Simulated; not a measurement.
**NbCl5: reading a single point**

```xyz
12
Lattice="6.5240 0.0000 0.0000 -2.8984 8.3843 0.0000 -2.6446 -1.0172 5.2846" Properties=species:S:1:pos:R:3 pbc="T T T"
Cl   -0.2074    0.3633    4.6130
Cl    1.1885    7.0038    0.6716
Cl   -2.5003    2.7642    4.8718
Cl    3.4813    4.6029    0.4128
Cl   -1.5286    1.7849    1.6668
Cl    2.5096    5.5822    3.6178
Nb    0.5317    1.7714    0.5632
Nb    0.4493    5.5956    4.7214
Cl   -2.1885    7.7504    1.3123
Cl    3.1695   -0.3833    3.9723
Cl    1.6667    2.3510    2.4403
Cl   -0.6857    5.0161    2.8443
```

Single point with PBEsol, no spin polarisation. Cutoff 420 eV, PAW datasets, 4×3×4 (shifted by 0, 0.5, 0 steps) k mesh, fermi-dirac filling (width 0.1 eV).

Q: What does the stress say?

A: The pressure is 0.6 GPa (compression positive), so with the atoms held at these fractions the cell would first expand. The principal stresses 0.0, 0.7, 1.2 GPa differ, so its shape would change too.

Q: Which orbitals make up the band edges?

A: Within 0.7 eV of the edges, the states project mainly on Cl p (98 %) below the gap and on Nb d (64 %) and Cl p (32 %) above it.

Q: What is the band gap?

A: The gap on the k mesh is 2.20 eV; the mesh may miss the band edges, so the true gap of this level can be smaller.

Q: Is it stable against the elements?

A: -1.32 eV an atom against the elements' usual phases (free molecules for gases, crystals otherwise, with no correction for O₂ or N₂), so it is bound against them; other compounds may still compete. Relaxing would lower it.

Q: How is the charge shared?

A: Bader charges in e: Nb +2.25, Cl -0.54 to -0.41. In the mean Nb gives up most and Cl takes most.

Q: Describe some of the short contacts.

A: Cl–Nb at 2.27 Å: least valence density 0.75 e/Å³ and ELF 0.40 there. These are pseudo-fields; inside the PAW spheres they differ from the all-electron ones.

Q: Where is the largest force?

A: The largest is on Cl5 (and as large on other atoms): 0.39 eV/Å, components (0.32, -0.05, -0.21). It makes 8° with the line to a nearest neighbour, Nb7 at 2.34 Å, pointing towards it.

Origin: a known structure type with other elements, at an estimated volume, so it need not be a known compound. Caveats: an odd or shifted mesh can miss the band edges, so this level's true gap may be smaller.

Time and hardware: the run behind this (12 atoms in its input) took 4.2 min on one thread (processor not recorded). The program was a development build.
